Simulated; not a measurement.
Computed with DFT PBE, scalar-relativistic, plane waves, PAW. All cells share a 420 eV cutoff and Γ-centred k meshes spaced at most about 0.3 Å⁻¹ (2π included). No spin polarisation.

Temperature and zero-point effects are left out.

Compare these two cells of HfSn3O8, each relaxed at this level.

A.

```cif
data_structure
_symmetry_space_group_name_H-M 'P4/mmm'
_symmetry_Int_Tables_number 123
_cell_length_a 3.6303
_cell_length_b 3.6303
_cell_length_c 10.2654
_cell_angle_alpha 90.000
_cell_angle_beta 90.000
_cell_angle_gamma 90.000
_cell_volume 135.29
loop_
_atom_site_label
_atom_site_type_symbol
_atom_site_symmetry_multiplicity
_atom_site_Wyckoff_symbol
_atom_site_fract_x
_atom_site_fract_y
_atom_site_fract_z
_atom_site_occupancy
Hf1 Hf 1 b 0.00000 0.00000 0.50000 1
Sn1 Sn 1 a 0.00000 0.00000 0.00000 1
Sn2 Sn 2 h 0.50000 0.50000 0.25042 1
O1 O 4 i 0.50000 0.00000 0.12545 1
O2 O 4 i 0.00000 0.50000 0.37599 1
```

B.

```cif
data_structure
_symmetry_space_group_name_H-M 'Pm-3m'
_symmetry_Int_Tables_number 221
_cell_length_a 5.1349
_cell_length_b 5.1349
_cell_length_c 5.1349
_cell_angle_alpha 90.000
_cell_angle_beta 90.000
_cell_angle_gamma 90.000
_cell_volume 135.39
loop_
_atom_site_label
_atom_site_type_symbol
_atom_site_symmetry_multiplicity
_atom_site_Wyckoff_symbol
_atom_site_fract_x
_atom_site_fract_y
_atom_site_fract_z
_atom_site_occupancy
Hf1 Hf 1 a 0.00000 0.00000 0.00000 1
Sn1 Sn 3 c 0.50000 0.00000 0.50000 1
O1 O 8 g 0.75078 0.24922 0.75078 1
```

Problem. Which placement of the atoms is lower in energy, and by how much?

Solution. A is lower, by 9 meV/atom. The two share one framework of sites and differ in which element sits where. A has Hf and Sn ordered on fluorite sites, space group P4/mmm (No. 123), 11.3 Å³/atom and a gap of 0.30 eV on its mesh; B has Hf and Sn ordered on fluorite sites, space group Pm-3m (No. 221), 11.3 Å³/atom and a gap of 0.64 eV. Counting O atoms around Hf and Sn (those within 1.25 times the shortest such distance or 1.15 times the sum of covalent radii, 1.27 where that leaves under three), A and B both have Hf 8, Sn 8. In A, Hf has 8 O at 2.22 Å; Sn on a site of symmetry 4/mmm has 8 O at 2.23 Å; O on its first site is surrounded by 4 Sn at 2.22–2.23 Å and 6 O at 2.57–2.58 Å; 2 more sites not described. In B, around Hf lie 8 O at 2.22 Å; Sn has 8 O at 2.23 Å; O is surrounded by 1 Hf at 2.22 Å, 3 Sn at 2.23 Å and 6 O at 2.56–2.58 Å. Both come from invented guesses. The lowest form computed isn't among them: it has Hf and Sn ordered on anatase sites, space group Cm (No. 8), 14.3 Å³/atom and lies 177 meV/atom below the best shown.

Spin–orbit coupling, which can matter for Hf, is left out. Kohn–Sham gaps at this level usually fall short of measured ones. Cells relaxed within their symmetry can be saddle points.
